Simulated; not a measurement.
A crystal relaxed with r2SCAN in a plane-wave code has space group I-42m (No. 121) and a = 5.690 Å, c = 11.264 Å.

```
atom  site       x       y       z
   N    2a  0.0000  0.0000  0.0000
  Xx    8i  0.2778  0.2778  0.3851
   P    4d  0.5000  0.0000  0.2500
   P    2b  0.5000  0.5000  0.0000
```

The r2SCAN gap is direct at Γ: 0.31 eV. The HSE06 gap is direct at Γ: 0.68 eV. Meshes: r2SCAN 6×6×6, HSE06 4×4×4.

Q: Which element is Xx?
A. B
B. Tl
C. In
D. Al

A: C. Xx is In: In4P3N, ordered on the zincblende lattice (I-42m) with 8 atoms a cell. N is surrounded by 4 In at 2.21 Å; In is surrounded by 1 N at 2.21 Å and 3 P at 2.53–2.58 Å; P is surrounded by 4 In at 2.53 Å; P is surrounded by 4 In at 2.58 Å.

All values are calculated for a non-magnetic cell, which may be hypothetical.

Spin-orbit coupling is left out, which matters wherever the heavy atoms make up the band edges.

Run times: 5 timed runs behind this (inputs of 8 atoms) took 19 s to 3.8 min of wall time each (median 49 s), on 4 threads of Arm Neoverse V1. The hosts were shared, so the times are rough. The program was a development build.
